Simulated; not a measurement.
# Al4C3: the cost of one run

Method: reference: DFT PBE, plane waves, PAW, scalar-relativistic, collinear spin.

1 further run of the same task is left out (it didn't finish).

### Step 1. The system as given

It takes space group P1 (No. 1, triclinic). Conventional cell: a = 3.292 Å, b = 3.307 Å, c = 8.597 Å, α = 81.29°, β = 80.19°, γ = 60.79°. Around Al (site symmetry 1) lie 4 C at 1.83 to 2.31 Å. Al (site symmetry 1) is surrounded by 4 C at 1.71 to 2.15 Å. Around C (site symmetry 1) lie 5 Al at 1.71 to 2.31 Å. Around C (site symmetry 1) lie 5 Al at 1.83 to 2.10 Å. Al (site symmetry 1) has 3 C at 1.83 to 2.23 Å as nearest neighbours. Al (site symmetry 1) is surrounded by 4 C at 2.05 to 2.27 Å. Around C (site symmetry 1) lie 6 Al at 1.83 to 2.37 Å.

Coordinates:

```xyz
7
Lattice="3.2917 -0.0185 -0.0339 -1.6619 2.8957 -0.0326 -1.7360 0.8283 8.4499" Properties=species:S:1:pos:R:3 pbc="T T T"
Al   -1.6737    2.9397    3.1954
Al    1.4687    0.7646    5.0523
C    -1.5833    2.7933    5.5040
C     1.5360    0.9910    2.9664
Al   -1.5629    2.7188    7.4473
Al    1.6149    0.9967    0.9001
C    -0.2472    3.6155    8.3517
```

### Step 2. Reference

The input, input.yaml:

```yaml
crystal:
  lattice:
    - [3.291733, -0.018502, -0.03389]
    - [-1.661889, 2.895731, -0.032601]
    - [-1.735975, 0.828312, 8.449866]
  atoms:
    - { symbol: Al, position: [0.150934, 0.906787, 0.382265] }
    - { symbol: Al, position: [0.812463, 0.097157, 0.601551] }
    - { symbol: C, position: [0.257843, 0.778806, 0.65541] }
    - { symbol: C, position: [0.777913, 0.245629, 0.35513] }
    - { symbol: Al, position: [0.339374, 0.687807, 0.885366] }
    - { symbol: Al, position: [0.709012, 0.317081, 0.110595] }
    - { symbol: C, position: [0.939678, 0.969709, 0.995896] }
kpoints:
  mp_grid: { grid: [6, 6, 2], shift: [0.5, 0.5, 0.5] }
magnetization:
  spin_polarized: true
scf:
  occupations: { method: fermi_dirac, width: 0.0348 }
hamiltonian:
  pseudopotentials: { kind: paw }
  xc: pbe
basis:
  ecutwfc: 420
total_charge: -1.0
output:
  forces: true
  stress: true
  eigenvalues: true
  write_density: true
  write_potential: true
  elf: true
  volumetric_format: npy
```

Command:

```bash
dft run input.yaml --threads 1 --pin off --max-ram 2560MiB --backend cpu --events-out ev --progress --plain --runs-dir out
```

Q: Estimate wall time and peak memory on 1 thread of Arm Neoverse V2, shared host.

About 13 s, with a peak of 0.35 GiB.
